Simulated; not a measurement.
# MnCl$_{2}$: relaxation

Run with:

```bash
dft run input.yaml --threads 1 --pin off --max-ram 2560MiB --backend cpu --events-out ev --progress --plain --runs-dir out
```

The input file (plane waves):

```yaml
crystal:
  lattice:
    - [6.09988521, 0.0, 0.0]
    - [0.0, 6.09988521, 0.0]
    - [0.0, 0.0, 4.00976977]
  atoms:
    - { symbol: Mn, position: [0.0, 0.0, 0.0], spin: 4.5 }
    - { symbol: Mn, position: [0.5, 0.5, 0.5], spin: -4.5 }
    - { symbol: Cl, position: [0.304, 0.304, 0.0] }
    - { symbol: Cl, position: [0.696, 0.696, 0.0] }
    - { symbol: Cl, position: [0.804, 0.196, 0.5] }
    - { symbol: Cl, position: [0.196, 0.804, 0.5] }
kpoints:
  mp_grid: { grid: [3, 3, 5], shift: [0, 0, 0] }
magnetization:
  spin_polarized: true
scf:
  occupations: { method: fermi_dirac, width: 0.0728 }
  algorithm: density_mixing
hamiltonian:
  pseudopotentials: { kind: paw }
  xc: pbe
  hubbard:
    projectors: all-electron-ortho-atomic
    sites: [{ species: Mn, l: d, u_eff: 3.67 }]
basis:
  ecutwfc: 420
output:
  forces: true
  stress: true
  eigenvalues: true
relax:
  max_steps: 40
  cell: {}
```

Origin of the cell: a known structure type with other elements, at an estimated volume, so it need not be a known compound.

Output (shortened):

```
Mn: projections on atomic orbitals take those of the free atom [Ne] 3s2 3p6 3d5 4s2, of charge +0.00 (hamiltonian.pseudopotentials.projection_atoms); the dataset's partial waves leave at most […]
Cl: projections on atomic orbitals take those of the free atom [Ne] 3s2 3p5, of charge +0.00 (hamiltonian.pseudopotentials.projection_atoms); the dataset's partial waves leave at most 2.1e-7 […]
Pseudopotentials: kind: paw
Pseudopotential: Mn, paw, valence charge 15, recommended cutoff 420 eV (normal), Mn.paw
Pseudopotential: Cl, paw, valence charge 7, recommended cutoff 420 eV (normal), Cl.paw
Functional definition: PBE
  exchange = pbe_x(kappa = kappa, mu = beta*pi^2/3)
  correlation = pbe_c(beta = beta)
Crystal: 6 atoms, lattice volume = 149.198 Å³
Basis set: ecut = 420 eV, 2937 PW (Γ), exchange–correlation on 90×90×54 points (8 copies of the dense FFT grid, shifted against one another)
Bands: 41, of which v1, the nominal top of the filled ones, is band 29 counted from 1 (28 counted from 0)
Symmetry: 8 space group operations
[… 9 lines left out …]
Starting moments: Σ|m| = 9 μB on 2 of 6 sites
Starting magnetic order: altermagnet, d-wave, planar spin-momentum locking; spin-degenerate planes through Γ normal to [0 1 0], [1 0 0] of the run's lattice
Functional: x = pbe(κ = 0.804, μ = 0.219515), c = pbe(β = 0.066725)
SCF iter   1: F=—  HF=-12131.451945 eV  Δρ=2.11e-1  dr2=2.57e2  dr2_m=1.36e1  M=0.000 μB ∫|m|=3.870 μB  defer=8
SCF iter   2: F=—  HF=-12121.917905 eV  Δρ=6.37e-2  dr2=8.01e0  dr2_m=2.43e0  M=-0.000 μB ∫|m|=9.641 μB  defer=56
SCF iter   3: F=—  HF=-12120.409384 eV  Δρ=2.67e-2  dr2=2.59e0  dr2_m=7.95e-2  M=-0.000 μB ∫|m|=9.780 μB  defer=96
SCF iter   4: F=—  HF=-12120.171786 eV  Δρ=9.21e-3  dr2=1.60e-1  dr2_m=8.04e-2  M=-0.000 μB ∫|m|=9.774 μB  defer=122
SCF iter   5: F=—  HF=-12120.505311 eV  Δρ=7.22e-3  dr2=8.10e-2  dr2_m=5.26e-2  M=-0.000 μB ∫|m|=9.780 μB  defer=122
SCF iter   6: F=—  HF=-12120.866473 eV  Δρ=9.91e-4  dr2=3.85e-3  dr2_m=1.50e-4  M=0.000 μB ∫|m|=9.796 μB  defer=122
SCF iter   7: F=—  HF=-12120.867294 eV  Δρ=5.06e-4  dr2=5.28e-4  dr2_m=1.84e-4  M=0.000 μB ∫|m|=9.794 μB  defer=112
SCF iter   8: F=—  HF=-12120.867897 eV  Δρ=1.02e-4  dr2=6.89e-5  dr2_m=1.76e-7  M=0.000 μB ∫|m|=9.794 μB  defer=112
SCF iter   9: F=—  HF=-12120.868041 eV  Δρ=3.58e-5  dr2=1.20e-5  dr2_m=1.78e-8  M=0.000 μB ∫|m|=9.794 μB  defer=112
SCF iter  10: F=—  HF=-12120.868062 eV  Δρ=1.46e-5  dr2=6.21e-7  dr2_m=7.88e-8  M=-0.000 μB ∫|m|=9.794 μB  defer=112
SCF iter  11: F=-12120.868063 eV  HF=-12120.868063 eV  Δρ=2.44e-6  dr2=4.09e-8  dr2_m=1.24e-9  M=-0.000 μB ∫|m|=9.794 μB
SCF iter  12: F=-12120.868063 eV  HF=-12120.868063 eV  Δρ=9.00e-7  dr2=4.07e-9  dr2_m=2.28e-10  M=-0.000 μB ∫|m|=9.794 μB
SCF iter  13: F=-12120.868063 eV  HF=-12120.868063 eV  Δρ=1.77e-7  dr2=1.84e-10  dr2_m=2.82e-12  M=-0.000 μB ∫|m|=9.794 μB
relax step   1: F+E_penalty+E_count = -12120.868063 eV  Δ(F+E_penalty+E_count) = +0.000e0 eV  max|allowed force component| = 4.353e-2 eV/Å  Δτ_max = 0.0000 Å  P = -2.075 GPa  Ω = 149.198 Å³ […]
relax step   2: F+E_penalty+E_count = -12120.935173 eV  Δ(F+E_penalty+E_count) = -6.711e-2 eV  max|allowed force component| = 6.385e-2 eV/Å  Δτ_max = 0.0180 Å  P = -0.154 GPa  Ω = 142.247 Å³ […]
relax step   3: F+E_penalty+E_count = -12120.940400 eV  Δ(F+E_penalty+E_count) = -5.227e-3 eV  max|allowed force component| = 2.226e-2 eV/Å  Δτ_max = 0.0113 Å  P = +0.186 GPa  Ω = 141.588 Å³ […]
relax step   4: F+E_penalty+E_count = -12120.943252 eV  Δ(F+E_penalty+E_count) = -2.852e-3 eV  max|allowed force component| = 3.180e-3 eV/Å  Δτ_max = 0.0079 Å  P = +0.171 GPa  Ω = 142.118 Å³ […]
relax step   5: F+E_penalty+E_count = -12120.943656 eV  Δ(F+E_penalty+E_count) = -4.042e-4 eV  max|allowed force component| = 1.657e-3 eV/Å  Δτ_max = 0.0031 Å  P = +0.011 GPa  Ω = 142.801 Å³ […]
relax step   6: F+E_penalty+E_count = -12120.942680 eV  Δ(F+E_penalty+E_count) = +9.755e-4 eV  max|allowed force component| = 1.623e-3 eV/Å  Δτ_max = 0.0000 Å  P = +0.014 GPa  Ω = 142.801 Å³  stress off target by 1.61e-2 GPa […]
SCF 1 converged in 11 iterations: F = -12120.942680 eV  dr2 = 2.39e-8
a single-point calculation of the run's input, under the relaxation's own `scf.mixing.negative_modes` where the relaxation goes by `scf.lower_state_search: light` itself or types `scf.max_ite […]
SCF converged after 7 iterations
Magnetization: 0.0000 μB (29.0000 up, 29.0000 down)
Absolute magnetization: 9.7597 μB (∫|ρ↑−ρ↓|, with the PAW one-centre terms)
Spin contamination: 4.9876 ħ² per cell (⟨S²⟩ above its minimum at these occupations)
Per-site moments (μB) at R_I (Å): [(4.491002, 1.051936), (-4.491040, 1.051953), (-0.018440, 1.051953), (-0.018440, 1.051953), (0.018447, 1.051936), (0.018447, 1.051936)]
Free energy (F): -12120.942680 eV
Harris-Foulkes:  -12120.942680 eV  (|F-HF|=3.64e-12)
Internal energy: -12120.942680 eV  (E = F + TS)
E sigma→0 (E₀):  -12120.942680 eV
Fermi energy:    5.435140 eV
--- Per-component energies (eV) ---
  E_band       = -864.558042
  E_kinetic    = 1236.512931
  E_local      = -6776.923871  (includes V_loc(G=0)·N_el)
  E_nonlocal   = 622.769946
  E_hartree    = 2723.496890
  E_xc         = -647.204709
  E_vxc        = -767.357044  (∫ρ·V_xc dr)
  E_hubbard    = 0.870043  (on-site DFT+U / exact-exchange correction)
  E_vhub       = -17.424883  (the Hubbard potential's part of the band-sum identity)
  E_paw        = -5253.621384  (= ΣΔE_a)
  E_vpaw       = -609.129323  (= ΣTr[D̂ρ^β])
  E_aug_tail   = 0.000337  (compensation charges beyond the density's cutoff)
  E_ewald      = -4026.842863
  E_smearing   = -0.000000  (= −TS)
  Σ components = -12120.942680   (vs F -12120.942680, Δ=0.00e0)
--- Forces (eV/Å), atoms counted from 1 ---
  atom   1  Mn     0.000000     0.000000     0.000000
  atom   2  Mn     0.000000     0.000000     0.000000
  atom   3  Cl     0.001623     0.001623     0.000000
  atom   4  Cl    -0.001623    -0.001623     0.000000
  atom   5  Cl     0.001230    -0.001230     0.000000
  atom   6  Cl    -0.001230     0.001230     0.000000
  max |Σ_I F_I| component: 4.34e-19 eV/Å
--- Stress (GPa, compression-positive) ---
        0.015994      -0.000140       0.000000
       -0.000140       0.015994       0.000000
        0.000000       0.000000       0.008720
  P = ⅓ Tr σ = 0.0136 GPa (0.136 kbar)
--- Relaxed structure (5 steps of the walk, 5 accepted, 1 SCFs on fresh bases) ---
  F+E_penalty+E_count = -12120.942680 eV   max|allowed force component| = 1.623e-3 eV/Å   (the final SCF, on the basis selected at the relaxed cell)
  cell:  # Å, volume = 142.8006 Å³
    - [6.115989, 5.749e-6, 0.0]
    - [5.749e-6, 6.115989, 0.0]
    - [0.0, 0.0, 3.817655]
  atoms:
    - { symbol: Mn, position: [0.0, 1.421e-19, 0.0] }
    - { symbol: Mn, position: [0.500000, 0.500000, 0.500000] }
    - { symbol: Cl, position: [0.304481, 0.304481, 0.0] }
    - { symbol: Cl, position: [0.695519, 0.695519, 0.0] }
    - { symbol: Cl, position: [0.804488, 0.195512, 0.500000] }
    - { symbol: Cl, position: [0.195512, 0.804488, 0.500000] }
```

Caveats: one start, so the magnetic state may not be the lowest; the end state was compared with a single point and may differ; the relaxation held the start's symmetry, so the end may be a saddle point.

The run took 76 s on 1 thread of Intel(R) Xeon(R) Platinum 8488C (Sapphire Rapids), on a shared host, peak memory 0.59 GiB, from the program's own first density.
